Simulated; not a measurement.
Sr₃Ti₂O₇: Coordination and ¹⁷O quadrupole coupling

Cell: a COD entry, ions relaxed with PBE at fixed cell.

Space group I4/mmm (No. 139); a = 3.8990, c = 20.4000 Å.

| site | Wyckoff | site symmetry | x | y | z |
| --- | --- | --- | --- | --- | --- |
| Sr1 | 2b | 4/mmm | 0.0000 | 0.0000 | 0.5000 |
| Sr2 | 4e | 4mm | 0.0000 | 0.0000 | 0.3153 |
| Ti | 4e | 4mm | 0.0000 | 0.0000 | 0.0979 |
| O6 | 2a | 4/mmm | 0.0000 | 0.0000 | 0.0000 |
| O7 | 4e | 4mm | 0.0000 | 0.0000 | 0.1942 |
| O9 | 8g | 2mm. | 0.0000 | 0.5000 | 0.0963 |

One atom of each set is listed; the run and its k-mesh use a cell of 12 atoms with edges of 10.57, 10.57, 10.57 Å.

The numbers come from a DFT calculation (r2SCAN, plane waves and PAW, scalar-relativistic, 500 eV cutoff, Γ-centred 7×7×7 k-points, Fermi–Dirac smearing 0.02 eV).

Q(¹⁷O) = -25.58 mb.

Problem. Rank these O sites by |C_Q|, smallest first.
A. O6: 2 Ti at 2.00 Å, angle 180°; also 4 Sr at 2.76 Å
B. O7: 1 Ti at 1.97 Å; also 5 Sr at 2.47–2.76 Å
C. O9: 2 Ti at 1.95 Å, angle 178°; also 4 Sr at 2.66–2.77 Å

Solution. B (0.268 MHz, η = 0.00), C (0.942 MHz, η = 0.39), A (1.14 MHz, η = 0.00).

An axis of threefold or higher order runs through O7 and O6, so V_zz lies along it and η is zero. At O9 V_zz points along the line of its two bonds (within 1°). Like point charges on the first shell alone (each adding as 1/d³) would give another order (O7 < O6 < O9): the covalent part of each bond and the atoms beyond the first shell count as well.

Cost: the run behind this (12 atoms in its input) took 99 s on one thread of Intel Xeon Platinum 8259CL (Skylake/Cascade Lake). Launch command: `dft run input.yaml --threads 1 --pin off --max-ram 2560MiB --backend cpu --events-out ev --progress --plain --runs-dir out`. The host was shared, so the time is rough. The program was a development build.
